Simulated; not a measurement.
Theory: DFT PBE, scalar-relativistic, plane waves, PAW. All cells share a 420 eV cutoff and Γ-centred k meshes spaced at most about 0.3 Å⁻¹ (about 0.25 or finer for metals, 2π included). No spin polarisation in the final relaxations.

These are static total energies at zero pressure.

Compare these two cells of Te, each relaxed at this level.

A.

```xyz
8
Lattice="11.6700 0.0000 0.0000 0.0000 4.4508 0.0000 0.0000 0.0000 5.6018" Properties=species:S:1:pos:R:3 pbc="T T T"
Te    1.8308    1.1127    2.5073
Te    4.0042    3.3381    5.3083
Te    7.6658    1.1127    0.2936
Te    9.8392    3.3381    3.0945
Te    0.4730    3.3381    4.5919
Te    5.3620    1.1127    1.7910
Te    6.3080    3.3381    3.8108
Te   11.1969    1.1127    1.0099
```

B.

```xyz
1
Lattice="3.2001 0.0000 0.0000 0.0000 3.2001 0.0000 0.0000 0.0000 3.2001" Properties=species:S:1:pos:R:3 pbc="T T T"
Te    1.6000    1.6000    1.6000
```

Question: Which form is favoured at zero pressure, and by what margin per atom?

Answer: B is lower, by 89 meV/atom. A has space group Pnma (No. 62), 36.4 Å³/atom and no gap on its mesh; B has the simple cubic type, space group Pm-3m (No. 221), 32.8 Å³/atom and no gap. Counting all near atoms (those within 1.25 times the shortest such distance or 1.15 times the sum of covalent radii; a plus sign parts nearer from farther groups; a slash parts the counts of unlike sites), A has Te 1+2/1+4 and B has Te 6. Both come from invented guesses. The part of the Crystallography Open Database at hand lists Te in space groups No. 12, 152, 154; no cell shown has one of them.

Weakly bound directions are ill-defined at this level, which has no dispersion term (Pnma), and this can change margins and order among such cells. These runs have no spin–orbit coupling, which can matter for Te. The zero gap of Pnma may come from the functional, which often closes small gaps, or the cell may be a true semimetal. Cells relaxed within their symmetry can be saddle points.

Cost: of two of the runs behind this (PBE cell relaxation), the shorter needed 4.2 min of wall time and the longer 6.6 min, on one thread of Arm Neoverse V1. Launch command: `dft run input.yaml --threads 1 --pin off --max-ram 2560MiB --backend cpu --events-out ev --progress --plain --runs-dir out`. The hosts were shared, so the times are rough. The program was a development build.
